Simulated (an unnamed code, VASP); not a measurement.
## Al14N13 (Al_N): VASP beside the unnamed code

One calculation is typed for both programs; each brings its own data sets. How far apart do they land? The cell is taken from a series of runs on this material, whose earlier steps may have relaxed, scaled, displaced or heated it; both programs get it as it stands.

Main program and level: unnamed code; plane waves, with VASP 6.6.1 beside it; r2SCAN.

## Step 1: Starting point

The cell holds 54 atoms: 28 Al and 26 N. Its edges and angles: a = 9.269 Å, b = 9.269 Å, c = 9.269 Å, α = 60.0°, β = 60.0°, γ = 60.0°. It derives from AlN (AlN (F-43m)). Nearest the centre at fractional (0.417, 0.417, 0.417): Al15 at 0.13 Å, Al14 at 2.16 Å, Al18 at 2.16 Å, Al16 at 2.17 Å, Al24 at 2.39 Å, N47 at 3.16 Å, N49 at 3.16 Å, N41 at 3.17 Å. The cell carries charge −2.

Structure file:

```
Al N
1.0
     0.00000    6.55419    6.55419
     6.55419    0.00000    6.55419
     6.55419    6.55419    0.00000
Al N
28 26
Direct
  0.99987 0.00025 0.00008
  0.99633 0.01067 0.33077
  0.99927 0.00080 0.66812
  0.99632 0.33074 0.01078
  0.99652 0.33093 0.33090
  0.00020 0.33526 0.66646
  0.99932 0.66818 0.00064
  0.00003 0.66669 0.33503
  0.00016 0.66707 0.66698
  0.33193 0.00020 0.00095
  0.33189 0.00065 0.33475
  0.33292 0.00338 0.66525
  0.33189 0.33470 0.00100
  0.31414 0.32534 0.32527
  0.43378 0.41024 0.41227
  0.32190 0.31810 0.70386
  0.33296 0.66544 0.00292
  0.32238 0.70238 0.31863
  0.33217 0.66671 0.66671
  0.66510 0.00089 0.00073
  0.66305 0.00161 0.33495
  0.66290 0.00173 0.66741
  0.66308 0.33528 0.00133
  0.73244 0.31488 0.31413
  0.66228 0.33632 0.66745
  0.66307 0.66757 0.00130
  0.66241 0.66767 0.33609
  0.66564 0.66744 0.66716
  0.08625 0.08078 0.08085
  0.08621 0.08074 0.42124
  0.08212 0.08482 0.75106
  0.08624 0.42130 0.08075
  0.06857 0.41786 0.41759
  0.07320 0.41746 0.76309
  0.08215 0.75122 0.08459
  0.07350 0.76278 0.41728
  0.08166 0.75184 0.75167
  0.41419 0.08464 0.08476
  0.41556 0.07567 0.41619
  0.41576 0.07140 0.76302
  0.41551 0.41639 0.07583
  0.41412 0.41840 0.76147
  0.41580 0.76212 0.07212
  0.41424 0.76101 0.41828
  0.41528 0.75116 0.75088
  0.74935 0.08416 0.08387
  0.75253 0.07143 0.42172
  0.74857 0.08469 0.75090
  0.75267 0.42200 0.07103
  0.75524 0.42373 0.42349
  0.74890 0.41722 0.75162
  0.74860 0.75104 0.08446
  0.74888 0.75194 0.41693
  0.74963 0.75109 0.75072
```

## Step 2: unnamed code: single point, r2SCAN

The unnamed code runs on its PAW soft_1 files.

A single point takes one fixed geometry, so differences don't come from the geometry; what else differs is listed under the comparison.

Input file input.yaml:

```yaml
crystal:
  checkpoint: "../qm2_M2.relax.run"
  host: checkpoint
total_charge: -2
basis:
  ecutwfc: 500
  xc_grid: 2
hamiltonian:
  xc: r2scan
  pseudopotentials: { kind: paw, paw: { folder: soft_1 } }
kpoints:
  mp_grid: { grid: [2, 2, 2], shift: [0.5, 0.5, 0.5] }
magnetization:
  spin_polarized: true
  initial_magnetization: 2
  spin_locking: { lock_magnetization: hard }
scf:
  occupations: { method: fermi_dirac, width: 0.01 }
  max_iter: 80
output:
  forces: true
  eigenvalues: true
  charged_corrections:
    epsilon: 4.64
    static_epsilon: 8.51
    defect_position: [0.416667, 0.416667, 0.416667]
  eigenstates: { localisation: true }
  populations: true
  efg: {}
checkpoint:
  read: "../qm2_M2.relax.run"
  write: "../qm2_M2.point.run"
  compress: false
  write_wavefunctions: false
  write_every: 100000
```

Run with:

```sh
dft run input.yaml --threads 4 --pin off --max-ram 7536MiB --backend cpu --events-out ev --progress --plain --runs-dir out
```

Numbers of over 12 decimals in the logs are rounded to 6 here.

The log of the run:

```text
Warning: This run holds its total moment fixed (magnetization.spin_locking.lock_magnetization: hard) and mixes its density by anderson or broyden (scf.mixing.algorithm, typed or taken by auto). Slabs with a fixed moment have converged under broyden above another state at the same moment, at the default mixing steps and at smaller ones, and under scf.lower_state_search: standard, light or off a state that such a mixer [...]
crystal.checkpoint: the structure is that of <dir>, a `relax` run, at its step 10: its result, under r2scan at a charge of -2 e; 54 atoms read, 0 with a starting moment; crystal.structure_sha256 for this input is
Engine: dft, x86_64-unknown-linux-gnu
Pseudopotentials: kind: paw
Pseudopotential: Al, paw, valence charge 3, recommended cutoff 500 eV (meta_gga), soft_1/Al.paw
Pseudopotential: N, paw, valence charge 5, recommended cutoff 500 eV (meta_gga), soft_1/N.paw
Functional definition: r2SCAN
  parameter k0 = 0.174
  parameter k1 = 0.065
  parameter a1 = 4.9479
  exchange = r2scan_x(k0 = k0, k1 = k1, a1 = a1)
  correlation = r2scan_c
Crystal: 54 atoms, lattice volume = 563.102 Å³
Basis set: ecut = 500 eV, 14331 PW (Γ), exchange–correlation on 144×144×144 points (8 copies of the dense FFT grid, shifted against one another)
Bands: 163, of which v1, the nominal top of the filled ones, is band 108 counted from 1 (107 counted from 0)
Symmetry: 1 space group operations
Space group: P1 (ITA 1), of the structure as read, at distance tolerance 8.3e-5 Å
Magnetic group: BNS 1.1 (UNI 1), of the structure as read, at distance tolerance 8.3e-5 Å
k-points: 4 of 8 (time reversal used)
Non-local potential: Al, projectors of the file, l = 0: 2, l = 1: 2, l = 2: 1
Non-local potential: N, projectors of the file, l = 0: 2, l = 1: 2, l = 2: 1
PAW form: soft (Blöchl's): semilocal exchange-correlation on the pseudo side does not see the compensation charge
PAW frozen core: Al, regenerated for the run's functional (the file was generated under x = pbe(κ = 0.804, μ = 0.219515), c = pbe(β = 0.066725))
PAW frozen core: N, regenerated for the run's functional (the file was generated under x = pbe(κ = 0.804, μ = 0.219515), c = pbe(β = 0.066725))
PAW one-centre angular grid: Al, 302 points (default); XC on 160 Gauss nodes
PAW one-centre angular grid: N, 302 points (default); XC on 160 Gauss nodes
Initial density: read from a saved state, or passed on in memory by an earlier SCF of this step, an earlier step, the calling program or the single point that the run made first
Stability of the state it starts from, as read at its close in the collinear treatment: not read, because the mixer in use, unlike msr1, does not test its closes by its own steps (another_mixer); its run was given moments
Starting moments: Σ|m| = 2 μB on 54 of 54 sites; this step starts from the density that it was given
Initial wavefunctions: pseudopotential atomic-orbital guess — the wavefunctions supplied were not used: k-point sampling differs
Functional: x = r2scan, c = r2scan; τ floored in thin density (d = 2e-4 eV/Å³)
iter 1 solved again at ethr=4.00e-5 eV; its pass at ethr=3.10e-3 eV (dr2=8.64e-2 eV) is discarded
SCF iter   1: F=—  HF=-25189.275352 eV  |F-HF|=—  |Δ(HF+E_count)|=         —  Δρ=2.23e-3 (↑2.23e-3 ↓2.02e-3)  dr2=9.18e-2  dr2_τ=1.86e-3  dr2_m=2.84e-3  M=2.000 μB ∫|m|=2.262 μB  β_m=1.20  ethr=4.00e-5  ⟨swp⟩=10.6  Hψ=8773  notcnv=0  defer=7
preconditioner: auto → Resta (q_TF=auto, 2.326 Å⁻¹)  ε∞=3.7  [insulator: Δε(μ)=0.234 eV  Ē_g=14.034 eV  σ=0.010 eV  W_gap=1.00  n_scr=112 (ndim 8)  ℏωp=23.0 eV  f_vac=0.000  D(μ)=0.00/eV (n_scr^D=0)  ε∞_Penn≈3.7]
spin=Collinear: Resta preconditioning applied to the charge; magnetization (m = ρ↑ − ρ↓) channel mixes plain (no charge-response kernel on spin).
SCF iter   2: F=—  HF=-25189.268235 eV  |F-HF|=—  |Δ(HF+E_count)|=   7.12e-3  Δρ=1.27e-3 (↑1.17e-3 ↓1.27e-3)  dr2=3.32e-2  dr2_τ=2.09e-4  dr2_m=4.29e-4  M=2.000 μB ∫|m|=2.249 μB  β_m=1.20  ethr=4.00e-5  ⟨swp⟩=2.5  Hψ=2184  notcnv=0  defer=401  κ⁻¹=1.0e0(r=1)
SCF iter   3: F=—  HF=-25189.270047 eV  |F-HF|=—  |Δ(HF+E_count)|=   1.81e-3  Δρ=8.09e-4 (↑6.13e-4 ↓8.09e-4)  dr2=1.27e-2  dr2_τ=3.15e-5  dr2_m=1.47e-4  M=2.000 μB ∫|m|=2.251 μB  β_m=1.20  ethr=1.54e-5  ⟨swp⟩=2.5  Hψ=1594  notcnv=0  defer=401  κ⁻¹=6.4e-2(r=2)
[...]
atom  54  N  V_zz =    +0.419967   η = 0.9813   by run symmetry: allowed
            electrostatic potential = -516.809236 V   contact ρ = 1411.037976 e/Å³   contact ρ_s (e/Å³): all electrons +0.042319, valence +0.043475
--- Charged-cell corrections in eV (Makov–Payne, q = -2.000 e, ε = 4.640 of the electrons, 8.510 with the ions) ---
  F (periodic)     = -25189.270885  (uncorrected; the corrections below are reported, never added to it)
  E_corr1          = +2.170906  (monopole, q²α_M/2εL)
  F Makov-Payne    = n/a  (the rows are of the electrons' constant alone; dft place-levels tells what screens the charge)
  no potential alignment in this run, which stands beside a crystal: run the host's input off dft write-host-input, and read the two finished runs by dft place-levels (neither reads a slab, a wire or a sheet, whose cell leaves a vacuum)
--- Band table (eV; the first three rows and the last of 8) ---
  k-point 0 ↑: bands = [... 104 lower, 6.5801, 9.7315, 9.9246, 10.1737, 10.2561, 11.5609, 11.7220, 12.0231, ... 51 higher]
  k-point 1 ↑: bands = [... 104 lower, 6.8703, 9.4548, 9.8076, 9.9060, 10.2688, 11.3078, 11.9426, 12.2346, ... 51 higher]
  k-point 2 ↑: bands = [... 104 lower, 6.8707, 9.4485, 9.8100, 9.9099, 10.2668, 11.3082, 11.9422, 12.2350, ... 51 higher]
  k-point 3 ↓: bands = [... 104 lower, 7.2007, 10.0878, 10.1910, 10.6597, 11.0812, 11.9529, 12.0599, 12.4916, ... 51 higher]
--- Löwdin populations: 54 sites ---
  site symbol       q [e]    m [muB]
     0     Al      1.9041     0.0092
     1      N      6.0654     0.0359
     2     Al      1.9671     0.0724
     3      N      6.0652     0.0375
     4     Al      1.9046     0.0096
     5      N      6.0673     0.0024
     6     Al      1.9676     0.0727
     7      N      6.0651     0.0378
     8     Al      1.9677     0.0727
     9      N      6.0679    -0.0011
    10     Al      1.8996     0.0028
    11      N      6.0523     0.0430
    12     Al      1.9046     0.0097
    13      N      6.0673     0.0025
    14     Al      1.8995     0.0028
    15      N      6.0521     0.0443
    16     Al      1.9022     0.0020
    17      N      6.0679     0.0030
    18     Al      1.9184     0.0108
    19      N      6.0599     0.0020
    20     Al      1.9227     0.0123
    21      N      6.0699     0.0240
    22     Al      1.8909     0.0031
    23      N      6.0805    -0.0031
[...]
46     Al      1.8933     0.0091
    47      N      6.0607     0.0040
    48     Al      1.8940     0.0100
    49      N      6.0638     0.0014
    50     Al      1.8933     0.0091
    51      N      6.0610     0.0040
    52     Al      1.9175     0.0033
    53      N      6.0607     0.0028
  spilling = 0.008941 (of n_electrons = 216.000000)
```

It took 4.1 min on 4 threads of AMD EPYC 7571, shared host; peak memory 3 GiB.

## Step 3: VASP: single point, r2SCAN

The same cell, functional, mesh and smearing now go to VASP, with its own data sets.

Lines of VASP's logs that name or quote its potential files are left out.

Input file INCAR:

```
SYSTEM = Al14N13
PREC = Accurate
ENCUT = 580
EDIFF = 1E-06
NELM = 200
ISMEAR = -1
SIGMA = 0.01
LREAL = Auto
ALGO = Normal
METAGGA = R2SCAN
LASPH = .TRUE.
NELECT = 216
NBANDS = 152
ISPIN = 2
MAGMOM = 0 0.01 0 0.01 0.01 0 0 0 0 0 0 0 0 0.01 0.13 0.01 0 0.01 0 0 0 0 0 0.06 0 0 0 0 0.03 0.03 0 0.03 -0 0.03 0 0.03 0 0 0.02 -0 0.02 0.02 -0 0.02 0 0 0.09 -0 0.08 0.04 0 -0 0 0
LORBIT = 11
LWAVE = .FALSE.
LCHARG = .FALSE.
ISIF = 2
ISYM = 0
NUPDOWN = 2
GGA_COMPAT = .FALSE.
LMIXTAU = .TRUE.
KPAR = 4
```

Input file POSCAR:

```
Al14N13
1.0
    0.0000000000      6.5541898631      6.5541898631
    6.5541898631      0.0000000000      6.5541898631
    6.5541898631      6.5541898631      0.0000000000
Al N
28 26
Direct
    0.9998693843      0.0002548364      0.0000815229
    0.9963328007      0.0106686285      0.3307653887
    0.9992660139      0.0007975686      0.6681161945
    0.9963164277      0.3307393584      0.0107845234
    0.9965206752      0.3309269164      0.3309013915
    0.0002005593      0.3352628519      0.6664624306
    0.9993193238      0.6681826799      0.0006368782
    0.0000320062      0.6666894133      0.3350250650
    0.0001602660      0.6670714106      0.6669792004
    0.3319320403      0.0002048902      0.0009493942
    0.3318869137      0.0006543826      0.3347531952
    0.3329163849      0.0033791892      0.6652479971
    0.3318861913      0.3347026576      0.0009980129
    0.3141376166      0.3253351558      0.3252690019
    0.4337804639      0.4102414089      0.4122672766
    0.3218993904      0.3181004211      0.7038624323
    0.3329608540      0.6654373711      0.0029165811
    0.3223790709      0.7023818593      0.3186304340
    0.3321694276      0.6667146444      0.6667087952
    0.6650950974      0.0008924534      0.0007293541
    0.6630507032      0.0016100280      0.3349528050
    0.6629045670      0.0017299594      0.6674064949
    0.6630761767      0.3352790831      0.0013339466
    0.7324372657      0.3148780370      0.3141329492
    0.6622825406      0.3363233515      0.6674518154
    0.6630691390      0.6675693662      0.0013014143
    0.6624132273      0.6676726316      0.3360887000
    0.6656355094      0.6674393867      0.6671596583
    0.0862534687      0.0807801779      0.0808539170
    0.0862056509      0.0807387491      0.4212404677
    0.0821163578      0.0848225912      0.7510599937
    0.0862362135      0.4212962602      0.0807474282
    0.0685724983      0.4178630674      0.4175913042
    0.0732032004      0.4174626168      0.7630887247
    0.0821524406      0.7512202827      0.0845862255
    0.0735008880      0.7627765100      0.4172773550
    0.0816634982      0.7518413601      0.7516736705
    0.4141871957      0.0846440003      0.0847605852
    0.4155551208      0.0756696467      0.4161932919
    0.4157578299      0.0713964530      0.7630172253
    0.4155108846      0.4163946970      0.0758283088
    0.4141236061      0.4184005145      0.7614666578
    0.4158011388      0.7621201140      0.0721234166
    0.4142387044      0.7610053956      0.4182815859
    0.4152804285      0.7511561819      0.7508769499
    0.7493517676      0.0841648459      0.0838714830
    0.7525312752      0.0714277114      0.4217227030
    0.7485693054      0.0846917579      0.7508954360
    0.7526652695      0.4220029373      0.0710265733
    0.7552409482      0.4237330769      0.4234851444
    0.7488980105      0.4172221665      0.7516212572
    0.7486033947      0.7510400972      0.0844556509
    0.7488787235      0.7519365926      0.4169281881
    0.7496322913      0.7510883138      0.7507214433
```

Input file KPOINTS:

```
Points of the shifted mesh
8
Reciprocal
 0.2500000000  0.2500000000  0.2500000000 1
 0.2500000000  0.2500000000  0.7500000000 1
 0.2500000000  0.7500000000  0.2500000000 1
 0.2500000000  0.7500000000  0.7500000000 1
 0.7500000000  0.2500000000  0.2500000000 1
 0.7500000000  0.2500000000  0.7500000000 1
 0.7500000000  0.7500000000  0.2500000000 1
 0.7500000000  0.7500000000  0.7500000000 1
```

Potentials, in the order of the species: Al and N (PBE family, release 64).

Run with:

```sh
mpirun -np 8 vasp_std
```

The log of the run:

```text
[banner, memory and clock lines left out]
running    8 mpi-ranks, on    1 nodes
[...]
|                                                                             |
|           W    W    AA    RRRRR   N    N  II  N    N   GGGG   !!!           |
|           W    W   A  A   R    R  NN   N  II  NN   N  G    G  !!!           |
|           W    W  A    A  R    R  N N  N  II  N N  N  G       !!!           |
|           W WW W  AAAAAA  RRRRR   N  N N  II  N  N N  G  GGG   !            |
|           WW  WW  A    A  R   R   N   NN  II  N   NN  G    G                |
|           W    W  A    A  R    R  N    N  II  N    N   GGGG   !!!           |
|                                                                             |
|     For optimal performance we recommend to set                             |
|       NCORE = 2 up to number-of-cores-per-socket                            |
|     NCORE specifies how many cores store one orbital (NPAR=cpu/NCORE).      |
|     This setting can greatly improve the performance of VASP for DFT.       |
[...]
DAV:   5    -0.598962662500E+03   -0.28688E-01   -0.28667E-01  6056   0.143E+00BRMIX: very serious problems
 the old and the new charge density differ
 old charge density:   214.00000 new  216.00000
BRMIX: very serious problems
 the old and the new charge density differ
 old charge density:   214.00000 new  216.00000
BRMIX: very serious problems
 the old and the new charge density differ
 old charge density:   214.00000 new  216.00000
BRMIX: very serious problems
 the old and the new charge density differ
 old charge density:   214.00000 new  216.00000
    0.467E+01
DAV:   6    -0.499709863274E+03    0.99253E+02   -0.21869E+02  5704   0.330E+01    0.213E+01
DAV:   7    -0.479873953505E+03    0.19836E+02   -0.10633E+01  5288   0.995E+00    0.120E+01
DAV:   8    -0.499360506785E+03   -0.19487E+02   -0.18039E+01  5480   0.113E+01    0.704E+00
DAV:   9    -0.477928532957E+03    0.21432E+02   -0.91286E+00  5056   0.911E+00    0.104E+00
[...]
DAV:  20    -0.483121035907E+03    0.52631E-05   -0.31348E-06  4024   0.510E-03    0.303E-03
DAV:  21    -0.483121038022E+03   -0.21148E-05   -0.17067E-06  3520   0.442E-03    0.214E-03
DAV:  22    -0.483121038487E+03   -0.46549E-06   -0.50971E-07  2840   0.238E-03
   1 F= -.48312104E+03 E0= -.48312104E+03  d E =-.550621E-07  mag=     2.0000
```

Hardware: 8 MPI ranks of Intel Xeon 6975P-C (Granite Rapids), shared host.

Parts of OUTCAR (step 3):

```text
  FREE ENERGIE OF THE ION-ELECTRON SYSTEM (eV)
  ---------------------------------------------------
  free  energy   TOTEN  =      -483.1210384870 eV

  energy  without entropy=     -483.1210384319  energy(sigma->0) =     -483.12103846

 magnetization (x)
# of ion       s       p       d       tot
------------------------------------------
    1        0.000   0.002   0.000   0.002
    2        0.001   0.011   0.000   0.011
    3        0.000   0.002   0.000   0.002
    4        0.001   0.011   0.000   0.011
    5        0.000   0.009   0.000   0.009
    6       -0.000   0.001   0.000   0.001
    7        0.000   0.002   0.000   0.002
    8       -0.000   0.001   0.000   0.001
    9       -0.000   0.000   0.000  -0.000
   10        0.000   0.002   0.000   0.002
   11        0.001   0.003   0.000   0.005
   12        0.000   0.000   0.000   0.000
   13        0.001   0.003   0.000   0.004
[...]
--------------------------------------------------
tot          0.145   0.661   0.000   0.805
```

The cell is charged against a uniform background.

The run ends at a pressure of 14.59 GPa, with forces up to 0.40 eV/Å.

## Step 4: Side by side

Known differences besides the potentials themselves: VASP starts from the moments at which the unnamed code ended; VASP keeps PBE cores, the unnamed code makes them for the functional; the cutoff is 500 eV in the unnamed code and 580 eV in VASP (PREC = Accurate, projectors in real space); site moments are counted in spheres of each program's own size. Total energies have different zeros and are not compared.

The two programs side by side:

| quantity | unnamed code | VASP | difference |
| --- | --- | --- | --- |
| total moment, fixed by the input (μB) | 2.00 | 2.00 | 0.00 |
| moment on Al15 (μB) | 0.13 | 0.15 | -0.02 |
| moment on Al24 (μB) | 0.06 | 0.10 | -0.04 |
| moment on N47 (μB) | 0.09 | 0.08 | 0.00 |
| moment on N49 (μB) | 0.08 | 0.08 | 0.00 |

Forces on 8 of the 54 atoms, those with the largest forces and the largest differences (eV/Å; atoms numbered as in POSCAR):

| atom | unnamed code x, y, z | VASP x, y, z |
| --- | --- | --- |
| Al5 | 0.125, 0.131, 0.135 | 0.117, 0.133, 0.137 |
| Al13 | 0.015, 0.052, -0.088 | 0.017, 0.052, -0.107 |
| Al14 | 0.157, -0.157, -0.152 | 0.155, -0.161, -0.156 |
| Al15 | -0.166, 0.105, 0.121 | -0.171, 0.115, 0.130 |
| Al16 | 0.093, 0.077, -0.180 | 0.096, 0.073, -0.185 |
| Al24 | 0.307, -0.151, -0.166 | 0.315, -0.163, -0.177 |
| N42 | -0.150, -0.166, -0.014 | -0.164, -0.178, -0.010 |
| N44 | -0.144, -0.011, -0.168 | -0.158, -0.006, -0.180 |

The forces differ by 5.5 meV/Å r.m.s., which is 6.6 % of the r.m.s. force of 0.083 eV/Å (both taken over all components). The cell carries a charge of -2 e against a uniform background, so its pressure also hangs on how the neutralising background is counted, and in a defect's cell a gap may be the spacing between its levels.

## Step 5: What came out

| Quantity | Value |
| --- | --- |
| r.m.s. force difference (single point, r2SCAN) | 5.5 meV/Å |

The r.m.s. force difference is 5.5 meV/Å (single point, r2SCAN), within the 12 meV/Å picked in this series as the mark of a large difference. How closely two codes agree says nothing of how well the functional describes the real material.

[Lines on the potential files, build, host, timing and source positions are cut from VASP's logs without a mark.]

[Logs are printed without paths, hosts, clocks, repeated set-up lines and the standing remarks that a program may print on its own settings, such as how far it seeks lower states.]

[Hosts, paths, dates, database ids (printed as entryN), source tags and the programs' standing remarks are cut or masked in the printed files.]

[VASP runs that did not converge can be left out without a line of their own.]
